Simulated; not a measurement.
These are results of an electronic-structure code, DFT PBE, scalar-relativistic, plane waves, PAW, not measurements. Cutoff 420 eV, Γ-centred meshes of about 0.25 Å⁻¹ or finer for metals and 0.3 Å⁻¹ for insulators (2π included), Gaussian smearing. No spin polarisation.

These are static total energies at zero pressure.

Two forms of Si4C3 were relaxed alike.

1.

```xyz
14
Lattice="3.1376 0.0000 0.0000 -1.5688 2.7173 0.0000 0.0000 0.0000 18.8078" Properties=species:S:1:pos:R:3 pbc="T T T"
Si    1.5688    0.9058    4.9741
Si    0.0000    1.8115    2.4579
Si    0.0000    0.0000   18.7566
Si    0.0000    1.8115   15.0567
Si    1.5688    0.9058   12.5253
Si    0.0000    0.0000    7.4878
Si    0.0000    1.8115   10.0009
Si    0.0000    1.8115   17.4258
C     0.0000    1.8115    4.3474
C     0.0000    0.0000    1.8417
C     1.5688    0.9058   14.4484
C     0.0000    1.8115   11.9107
C     1.5688    0.9058    6.8682
C     0.0000    0.0000    9.3893
```

2.

```xyz
14
Lattice="8.2791 0.0000 0.0000 -4.1395 7.1699 0.0000 0.0000 0.0000 2.9999" Properties=species:S:1:pos:R:3 pbc="T T T"
Si    4.1395    2.3900    2.2499
Si    1.2445    2.7255    2.2499
Si    1.1569    6.8849    2.2499
Si   -2.4014    4.7294    2.2499
Si    0.0000    4.7799    0.7500
Si    6.5410    2.4405    0.7500
Si    2.9826    0.2850    0.7500
Si    2.8950    4.4444    0.7500
C     2.5352    1.3492    2.2499
C     4.0404    4.2997    2.2499
C     5.8430    1.5210    2.2499
C     0.0992    2.8702    0.7500
C    -1.7035    5.6489    0.7500
C     1.6043    5.8207    0.7500
```

**Question.** Which form is favoured at zero pressure, and by what margin per atom?

**Answer.** Cell 1 is lower, by 0.35 eV/atom. Cell 1 has space group P3m1 (No. 156), 11.5 Å³/atom and no gap on its mesh; cell 2 has space group P6_3/m (No. 176), 12.7 Å³/atom and no gap. Counting C atoms around Si (those within 1.25 times the shortest such distance or 1.15 times the sum of covalent radii, 1.27 where that leaves under three; the shortest distance is added where it exceeds 1.18 times the sum of covalent radii; a slash parts the counts of unlike sites), cell 1 has Si 1/3/4/6 from 3.5 Å and cell 2 has Si 3. Cell 1 holds Si–Si nets (shortest 2.25 Å); in cell 2 the shortest Si–Si distance is 2.82 Å, near bonding range too. The denser one is the lower, and pressure would at first widen the difference. In cell 1, around Si on its first site lie 4 C at 1.89–1.92 Å; Si on its second site has 4 C at 1.89–1.91 Å; C on its first site is surrounded by 4 Si at 1.89–1.92 Å; 11 more sites not described. In cell 2, around Si on a site of symmetry -6 lie 3 C at 1.91 Å; Si on a site of symmetry m is surrounded by 3 C at 1.89 Å; C has 4 Si at 1.89–1.91 Å. Both come from trial cells of a structure search.

Trial moments fell under 0.15 μB along the way in P3m1 and P6_3/m; another start might hold them. Cells relaxed within their symmetry can be saddle points.

Wall-clock times, where recorded: PBE single point (4 runs, 14 atoms), 24 to 38 s each on one thread; PBE cell relaxation (2 runs, 14 atoms), 2.2 to 3.1 min each on one thread; PBE phonon run, 11 min on 3 threads. They ran on Intel Xeon Platinum 8259CL (Skylake/Cascade Lake). Launch command of the longest: `dft run input.yaml --threads 3 --pin off --max-ram 7680MiB --backend cpu --events-out ev --progress --plain --runs-dir out`. Each time covers all that its run computed. The hosts were shared, so the times are rough. The program was a development build.
